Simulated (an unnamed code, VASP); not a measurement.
# Cross-check of BiN between VASP and the unnamed code, part 2 of 2

Aim: how closely do two programs agree when they are given the same cell, functional and k mesh? The cell is generated by rule, not measured, and may not be a known phase. The cell is taken from a series of runs on this material, whose earlier steps may have relaxed, scaled, displaced or heated it; both programs get it as it stands.

VASP 6.6.1 and the unnamed code.

So far: The structure; the unnamed code: zone-centre phonons, PBEsol; VASP: zone-centre phonons, PBEsol.

## Step 3: VASP: zone-centre phonons, PBEsol (continued)

Level of this step: PBEsol; plane waves and PAW (Bi_d, N); invented cell (VASP).

Numbers of over 12 decimals in the logs are rounded to 6 here.

Parts of OUTCAR (step 3):

```text
ion  position               nearest neighbor table
   1  0.232  0.768  0.250-   4 2.24   3 2.53   3 2.53   4 2.56   4 2.56   2 3.55   2 3.55   2 3.57
                             2 3.57   2 3.57   2 3.57   2 3.84   2 3.84
   2  0.768  0.232  0.750-   3 2.24   4 2.53   4 2.53   3 2.56   3 2.56   1 3.55   1 3.55   1 3.57
                             1 3.57   1 3.57   1 3.57   1 3.84   1 3.84
   3  0.183  0.817  0.750-   2 2.24   1 2.53   1 2.53   2 2.56   2 2.56
   4  0.817  0.183  0.250-   1 2.24   2 2.53   2 2.53   1 2.56   1 2.56

  LATTYP: Found a base centered orthorhombic cell.
 ALAT       =     5.0351400878
 B/A-ratio  =     1.0725045115
 C/A-ratio  =     1.0002484095

 Subroutine GETGRP returns: Found  8 space group operations
 (whereof  4 operations were pure point group operations)

The static configuration has the point symmetry C_2h.
 The point group associated with its full space group is D_2h.

 Found     84 irreducible k-points:

   k-points           NKPTS =     84   k-points in BZ     NKDIM =     84   number of bands    NBANDS=     26

   dimension x,y,z NGX =    30 NGY =   30 NGZ =   40
   dimension x,y,z NGXF=    60 NGYF=   60 NGZF=   80

   ENCUT  =  600.0 eV  44.10 Ry    6.64 a.u.   7.37  7.37 10.06*2*pi/ulx,y,z

   NELECT =      40.0000    total number of electrons

 k-points in reciprocal lattice and weights: Automatic mesh
   0.00000000  0.00000000  0.00000000       0.003
   0.12500000  0.00000000  0.00000000       0.010
   0.25000000  0.00000000  0.00000000       0.010
   0.37500000  0.00000000  0.00000000       0.010
   0.50000000  0.00000000  0.00000000       0.005
   0.12500000  0.12500000  0.00000000       0.005
   0.25000000  0.12500000  0.00000000       0.010
   0.37500000  0.12500000  0.00000000       0.010
   0.50000000  0.12500000  0.00000000       0.010
[...]
-0.37500000  0.37500000  0.50000000       0.005
   0.50000000  0.50000000  0.50000000       0.003

 average (electrostatic) potential at core
       1-102.2664       2-102.2664       3 -59.9596       4 -59.9596

  Total       -0.0086486      0.0435899      0.0077862      0.0000000      0.0000000      0.0000000
  in kB       -0.2023684      1.0199634      0.1821898      0.0000000      0.0000000      0.0000000
  external PRESSURE =       0.3332616 kB  Pullay stress =       0.0000000 kB

  energy-cutoff  :      600.00
  volume of cell :       68.47
      direct lattice vectors                 reciprocal lattice vectors
     2.517570044 -2.700105230  0.000000000     0.198604206 -0.185177968  0.000000000
     2.517570044  2.700105230  0.000000000     0.198604206  0.185177968  0.000000000
     0.000000000  0.000000000  5.036390864     0.000000000  0.000000000  0.198554883

 POSITION                                       TOTAL-FORCE (eV/Angst)
 -----------------------------------------------------------------------------------
      2.51757      1.44827      1.25910         0.000000     -0.024571      0.000000
      2.51757     -1.44827      3.77729         0.000000      0.024571      0.000000
      2.51757      1.71005      3.77729         0.000000     -0.019785     -0.000000
      2.51757     -1.71005      1.25910         0.000000      0.019785     -0.000000
 -----------------------------------------------------------------------------------
    total drift:                                0.000000      0.000000     -0.000000

 Eigenvectors and eigenvalues of the dynamical matrix
 ----------------------------------------------------

   1 f  =   10.967445 THz    68.910492 2PiTHz  365.834602 cm-1    45.357689 meV
             X         Y         Z           dx          dy          dz
      2.517570  1.448274  1.259098     0.000000    0.177161   -0.000000
      2.517570 -1.448274  3.777293    -0.000000    0.177161    0.000000
      2.517570  1.710050  3.777293    -0.000000   -0.684554   -0.000000
      2.517570 -1.710050  1.259098     0.000000   -0.684554    0.000000

   2 f  =   10.578027 THz    66.463701 2PiTHz  352.844988 cm-1    43.747183 meV
             X         Y         Z           dx          dy          dz
      2.517570  1.448274  1.259098    -0.000000    0.156128   -0.000000
      2.517570 -1.448274  3.777293     0.000000   -0.156128    0.000000
      2.517570  1.710050  3.777293     0.000000    0.689655   -0.000000
      2.517570 -1.710050  1.259098     0.000000   -0.689655    0.000000

   3 f  =    8.004989 THz    50.296828 2PiTHz  267.017687 cm-1    33.105959 meV
             X         Y         Z           dx          dy          dz
      2.517570  1.448274  1.259098     0.000000   -0.000000   -0.103247
      2.517570 -1.448274  3.777293    -0.000000    0.000000    0.103247
      2.517570  1.710050  3.777293     0.000000   -0.000000   -0.699529
      2.517570 -1.710050  1.259098     0.000000    0.000000    0.699529

   4 f  =    2.966190 THz    18.637124 2PiTHz   98.941460 cm-1    12.267172 meV
             X         Y         Z           dx          dy          dz
      2.517570  1.448274  1.259098    -0.000000   -0.000000    0.699529
      2.517570 -1.448274  3.777293     0.000000    0.000000   -0.699529
      2.517570  1.710050  3.777293    -0.000000    0.000000   -0.103247
      2.517570 -1.710050  1.259098    -0.000000   -0.000000    0.103247

   5 f  =    2.527389 THz    15.880056 2PiTHz   84.304634 cm-1    10.452438 meV
             X         Y         Z           dx          dy          dz
      2.517570  1.448274  1.259098     0.700540    0.000000    0.000000
      2.517570 -1.448274  3.777293    -0.700540   -0.000000   -0.000000
      2.517570  1.710050  3.777293    -0.096142   -0.000000   -0.000000
      2.517570 -1.710050  1.259098     0.096142    0.000000    0.000000

   6 f  =    2.464647 THz    15.485832 2PiTHz   82.211767 cm-1    10.192955 meV
             X         Y         Z           dx          dy          dz
      2.517570  1.448274  1.259098    -0.000000    0.689655    0.000000
      2.517570 -1.448274  3.777293     0.000000   -0.689655   -0.000000
      2.517570  1.710050  3.777293    -0.000000   -0.156128    0.000000
      2.517570 -1.710050  1.259098    -0.000000    0.156128    0.000000

   7 f  =    0.398385 THz     2.503128 2PiTHz   13.288700 cm-1     1.647588 meV
             X         Y         Z           dx          dy          dz
      2.517570  1.448274  1.259098     0.034541   -0.000000   -0.000000
      2.517570 -1.448274  3.777293     0.034541   -0.000000   -0.000000
      2.517570  1.710050  3.777293     0.706263   -0.000000   -0.000000
      2.517570 -1.710050  1.259098     0.706263   -0.000000   -0.000000

   8 f  =    0.000262 THz     0.001644 2PiTHz    0.008727 cm-1     0.001082 meV
             X         Y         Z           dx          dy          dz
      2.517570  1.448274  1.259098    -0.000000   -0.000000   -0.684540
      2.517570 -1.448274  3.777293    -0.000000   -0.000000   -0.684540
      2.517570  1.710050  3.777293    -0.000000   -0.000000   -0.177216
      2.517570 -1.710050  1.259098    -0.000000   -0.000000   -0.177216

   9 f/i=    0.000410 THz     0.002579 2PiTHz    0.013692 cm-1     0.001698 meV
             X         Y         Z           dx          dy          dz
      2.517570  1.448274  1.259098     0.000000    0.684554   -0.000000
      2.517570 -1.448274  3.777293     0.000000    0.684554   -0.000000
      2.517570  1.710050  3.777293     0.000000    0.177161   -0.000000
      2.517570 -1.710050  1.259098     0.000000    0.177161   -0.000000

  10 f/i=    0.124173 THz     0.780201 2PiTHz    4.141960 cm-1     0.513537 meV
             X         Y         Z           dx          dy          dz
      2.517570  1.448274  1.259098     0.706263   -0.000000   -0.000000
      2.517570 -1.448274  3.777293     0.706263   -0.000000   -0.000000
      2.517570  1.710050  3.777293    -0.034541   -0.000000   -0.000000
      2.517570 -1.710050  1.259098    -0.034541   -0.000000   -0.000000

  11 f/i=    2.848605 THz    17.898314 2PiTHz   95.019242 cm-1    11.780879 meV
             X         Y         Z           dx          dy          dz
      2.517570  1.448274  1.259098    -0.096142   -0.000000    0.000000
      2.517570 -1.448274  3.777293     0.096142    0.000000   -0.000000
      2.517570  1.710050  3.777293    -0.700540    0.000000   -0.000000
      2.517570 -1.710050  1.259098     0.700540   -0.000000   -0.000000

  12 f/i=    6.089940 THz    38.264222 2PiTHz  203.138537 cm-1    25.185957 meV
             X         Y         Z           dx          dy          dz
      2.517570  1.448274  1.259098     0.000000    0.000000   -0.177216
      2.517570 -1.448274  3.777293    -0.000000    0.000000   -0.177216
      2.517570  1.710050  3.777293     0.000000    0.000000    0.684540
      2.517570 -1.710050  1.259098    -0.000000   -0.000000    0.684540

 ELASTIC MODULI CONTR FROM IONIC RELAXATION (kBar)
 Direction    XX          YY          ZZ          XY          YZ          ZX
 --------------------------------------------------------------------------------
 XX          -4.2283    -87.0816     -3.8988      0.0000      0.0000      0.0000
 YY         -87.0816  -1793.4546    -79.8465      0.0000      0.0000      0.0000
 ZZ          -3.8988    -79.8465   -380.4266     -0.0000     -0.0000      0.0000
 XY           0.0000      0.0000     -0.0000    -33.2750     -0.0000      0.0000
 YZ           0.0000      0.0000     -0.0000     -0.0000   -416.5385      0.0000
 ZX           0.0000      0.0000      0.0000      0.0000      0.0000      0.0000
 --------------------------------------------------------------------------------
```

## Step 4: Side by side

Known differences besides the potentials themselves: the cutoff is 420 eV in the unnamed code and 600 eV in VASP; the unnamed code makes its cores anew for this functional, VASP keeps those of its PBE data sets. Total energies have different zeros and are not compared.

The two programs side by side:

```csv
quantity,unnamed code,VASP,difference
"optical mode 1 (imaginary, printed as negative) (cm⁻¹)",-205.1,-203.1,-2.0
"optical mode 2 (imaginary, printed as negative) (cm⁻¹)",-102.1,-95.0,-7.1
"optical mode 3 (imaginary, printed as negative) (cm⁻¹)",-39.2,13.3,-52.5
optical mode 4 (cm⁻¹),82.2,82.2,+0.03 %
optical mode 5 (cm⁻¹),84.5,84.3,+0.26 %
optical mode 6 (cm⁻¹),97.2,98.9,-1.75 %
optical mode 7 (cm⁻¹),263.5,267.0,-1.31 %
optical mode 8 (cm⁻¹),351.4,352.8,-0.41 %
optical mode 9 (cm⁻¹),363.4,365.8,-0.67 %
```

Modes are paired by rising frequency, not by their patterns, so a pair may set unlike modes beside each other; they are those without the splitting of longitudinal modes.

## Step 5: What came out

```json
{
 "r.m.s. difference of the optical zone-centre modes, each program's sorted by frequency (zone-centre phonons, PBEsol)": "18 cm⁻¹",
 "difference in optical mode 6 (zone-centre phonons, PBEsol)": "-1.7 %"
}
```

In words: The r.m.s. difference of the optical zone-centre modes, each program's sorted by frequency is 18 cm⁻¹ (zone-centre phonons, PBEsol). Among the rows given in per cent, the largest difference of the zone-centre phonons, PBEsol pair is in optical mode 6, -1.7 %. What causes the difference of the zone-centre phonons, PBEsol pair stays open here. How closely two codes agree says nothing of how well the functional describes the real material.

Wall times of the underlying runs (DFPT phonons, PBEsol, BiN, 4 atoms, k-mesh 8×8×6), on shared hosts:

| program | cutoff | hardware | wall time |
| --- | --- | --- | --- |
| VASP | 600 eV | 2 MPI ranks of Intel Xeon Platinum 8559C (Emerald Rapids) | not given |
| unnamed code | 420 eV | 4 threads of Arm Neoverse V1 | 28 s |

[Lines on the potential files, build, host, timing and source positions are cut from VASP's logs without a mark.]

[Logs are printed without paths, hosts, clocks, repeated set-up lines and the standing remarks that a program may print on its own settings, such as how far it seeks lower states.]

[Hosts, paths, dates, database ids (printed as entryN), source tags and the programs' standing remarks are cut or masked in the printed files.]

[VASP runs that did not converge can be left out without a line of their own.]
